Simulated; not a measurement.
Relaxed sheet of BP (a trial structure of the honeycomb type):

```yaml
crystal:
  lattice:
    - [3.20582, 0.00000, 0.00000]
    - [-1.60291, 2.77632, 0.00000]
    - [0.00000, 0.00000, 28.00000]
  periodic: [true, true, false]
  atoms:
    - { symbol: B, position: [0.33333, 0.66667, 0.50000] }
    - { symbol: P, position: [0.66667, 0.33333, 0.50000] }
```

The calculation used an electronic-structure code, DFT PBE+D3(BJ), scalar-relativistic, plane waves, PAW. Settings: cutoff 420 eV, Γ-centred mesh 12×12×1 on the computed 2-atom cell, Gaussian smearing of 0.02 eV; no spin polarisation. The sheet is isolated along c (Coulomb cut-off).

Atoms relax at each strain; stress is positive in compression. Unstrained: gap 0.89 eV, thickness 0.000 Å.

**Question.** How does it respond to strain along x (y held) of -2, +2, +5 %?

**Answer.**
```
strain (%)  ΔE (meV/cell)  σxx (N/m)  σyy (N/m) gap
        -2           16.9       3.09       0.88  0.86 eV
        +2           15.8      -2.80      -0.75  0.93 eV
        +5           94.0      -6.47      -1.65  1.00 eV
```

Time and hardware: 4 of the runs behind this (inputs of 2 atoms) needed 6.7 to 37 s of wall time each, on one thread of AMD EPYC 9R45 (Zen 5) or Intel Xeon Platinum 8488C (Sapphire Rapids). The hosts were shared, so the times are rough. The program was a development build.
